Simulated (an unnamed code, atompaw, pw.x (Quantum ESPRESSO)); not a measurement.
From atom to crystal: PAW (atompaw) potential for In (Z = 49)

* Element: indium (In)
* Generator: atompaw 4.2.0.5
* Type: PAW
* Functional: PBE
* Relativity: scalar-relativistic
* Frozen core: [Kr] 4d10
* Valence charge: 3
* Reference configuration: 5s1.5 5p1.5
* Partial waves: 5s (bound): rc 2.15 bohr; 5s channel at 0.85 Ry: rc 2.15 bohr; 5p (bound): rc 2.05 bohr; 5p channel at 3.15 Ry: rc 2.15 bohr; 5d channel at 0.45 Ry: rc 2.10 bohr
* Local potential: troulliermartins scheme with l = 3 at 0.5 Ry, radius 1.85 bohr
* Core correction: smooth core density matched at 1.35 bohr
* Augmentation charge: sinc compensation charge, radius 1.55 bohr; PAW radius 2.15 bohr; waves and projectors: custom polynom gramschmidtortho

Atomic tests: cutoffs needed: 15 Ry and 18 Ry (the cutoffs (Ry, on a coarse ladder) from which the occupation-weighted sum of valence levels, in a spherical-Bessel basis at the reference potential, stays within 10 and 1 mRy of its value at 400 Ry); ghost test: ghost states, extra bound levels that the all-electron valence spectrum of the same l lacks: s at -227.3 eV, p at -118.0 eV, d at -17.0 eV; a true bound ghost makes a file unfit for plane-wave use (spherical-Bessel basis up to 400 Ry, 20 bohr box); lowest eigenvalue of the overlap operator: 0.11 (s channel).

Crystal test: fcc In in pw.x 7.5, no spin, 12³ k-points, Fermi–Dirac smearing 0.01 Ry, cutoffs 40/400 Ry. The lattice is a test structure that the element need not adopt, and mesh and smearing are coarse.

pw.x input:

```
&control
  calculation='scf', prefix='x', pseudo_dir='./', outdir='./tmp', tstress=.true., disk_io='low'
/
&system
  ibrav=0, nat=1, ntyp=1, ecutwfc=40, ecutrho=400, nbnd=8,
  occupations='smearing', smearing='fd', degauss=0.01
/
&electrons
  conv_thr=1e-09, mixing_beta=0.4, electron_maxstep=70
/
ATOMIC_SPECIES
In 1.0 In.UPF
CELL_PARAMETERS angstrom
  0.00000000 2.40306322 2.40306322
  2.40306322 0.00000000 2.40306322
  2.40306322 2.40306322 0.00000000
ATOMIC_POSITIONS crystal
In 0.0000 0.0000 0.0000
K_POINTS automatic
12 12 12 0 0 0
```

```bash
pw.x < In.scf.in > In.scf.out
```

How does the run end?

Failed (c_bands: too many bands are not converged). Note: ghost states, extra bound levels that the all-electron valence spectrum of the same l lacks: s at -227.3 eV, p at -118.0 eV, d at -17.0 eV. A true bound ghost makes a file unfit for plane-wave use. The logarithmic derivative shows an extra or strongly shifted pseudo pole above the reference energy (d near 0.58 Ry). The log shows:

```
     Exchange-correlation= SLA PW PBX PBC
     number of k points=    72  Fermi-Dirac smearing, width (Ry)=  0.0100
     iteration #  1     ecut=    40.00 Ry     beta= 0.40
     c_bands:  4 eigenvalues not converged
     c_bands:  4 eigenvalues not converged
     c_bands:  4 eigenvalues not converged
     c_bands:  4 eigenvalues not converged
     [... 67 repeated lines left out ...]
     negative rho (up, down):  1.768E-02 0.000E+00
     total energy              =    -354.50673117 Ry
     estimated scf accuracy    <       8.98568430 Ry
     iteration #  2     ecut=    40.00 Ry     beta= 0.40
     [... 1 repeated lines left out ...]
     negative rho (up, down):  1.001E-01 0.000E+00
     total energy              =    -355.57579448 Ry
     estimated scf accuracy    <       2.91857917 Ry
     iteration #  3     ecut=    40.00 Ry     beta= 0.40
     [... 1 repeated lines left out ...]
     negative rho (up, down):  7.940E-02 0.000E+00
     total energy              =    -355.93454144 Ry
     estimated scf accuracy    <       0.00597567 Ry
     iteration #  4     ecut=    40.00 Ry     beta= 0.40
     [... 62 repeated lines left out ...]
     negative rho (up, down):  3.875E-02 0.000E+00
     total energy              =    -356.44753255 Ry
     estimated scf accuracy    <       0.00714274 Ry
     iteration #  5     ecut=    40.00 Ry     beta= 0.40
     [... 37 repeated lines left out ...]
     negative rho (up, down):  5.507E-02 0.000E+00
     total energy              =    -356.60001605 Ry
     estimated scf accuracy    <       0.00901771 Ry
     iteration #  6     ecut=    40.00 Ry     beta= 0.40
     [... 4 repeated lines left out ...]
     negative rho (up, down):  5.999E-02 0.000E+00
     total energy              =    -356.62242023 Ry
     estimated scf accuracy    <       0.00005190 Ry
     iteration #  7     ecut=    40.00 Ry     beta= 0.40
     Error in routine c_bands (1):
     too many bands are not converged
```
